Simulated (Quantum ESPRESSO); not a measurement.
Crystal: GaF.

```
Ga F
1.0
     0.00000    2.57696    2.57696
     2.57696    0.00000    2.57696
     2.57696    2.57696    0.00000
Ga F
1 1
Direct
  0.25000 0.25000 0.25000
  0.00000 0.00000 0.00000
```

The cell was built by a generator and needn't be a form met in nature.

```yaml
Program: Quantum ESPRESSO 7.5
Task: phonons and Raman activities
Functional: PBE
Potentials_or_basis: GBRV 1.5 PBE
Cutoff: 762 eV
Density_cutoff: 6095 eV
k_mesh: 4 × 4 × 4, shifted
Occupations: fermi-dirac, width 0.05 eV
Spin: no spin polarisation
Mixing_beta: 0.5
Most_SCF_iterations: 120
SCF_threshold: 4e-10 Ry
```

The cell and the atoms were relaxed first, to 22.77 Å³/atom (a = 4.009 Å, b = 4.009 Å, c = 4.009 Å, α = 60.00°, β = 60.00°, γ = 60.00°), and the response was taken there.

The first run showed a gap, so the response started from a second, tighter run with fixed occupations.

The run gives a transverse optical frequency of 70 cm⁻¹, an electronic dielectric constant of 3.93 and Born charges of ±1.50 e.

Task: What are the longitudinal frequency and the static dielectric constant?

Result: The longitudinal mode lies at 216 cm⁻¹, 146 cm⁻¹ over the transverse one, and the static constant is 37.72. The two agree with the Lyddane-Sachs-Teller relation: (216/70)² = 9.52 and 37.72/3.93 = 9.60.

Caveat: the volume moved by over 15 % at a fixed basis, so the end points are rough.

Timing: the Quantum ESPRESSO run behind this (2 atoms in its input) took 13 min (wall time) on 4 MPI ranks of Arm Neoverse V2. The host was shared, so the time is rough.
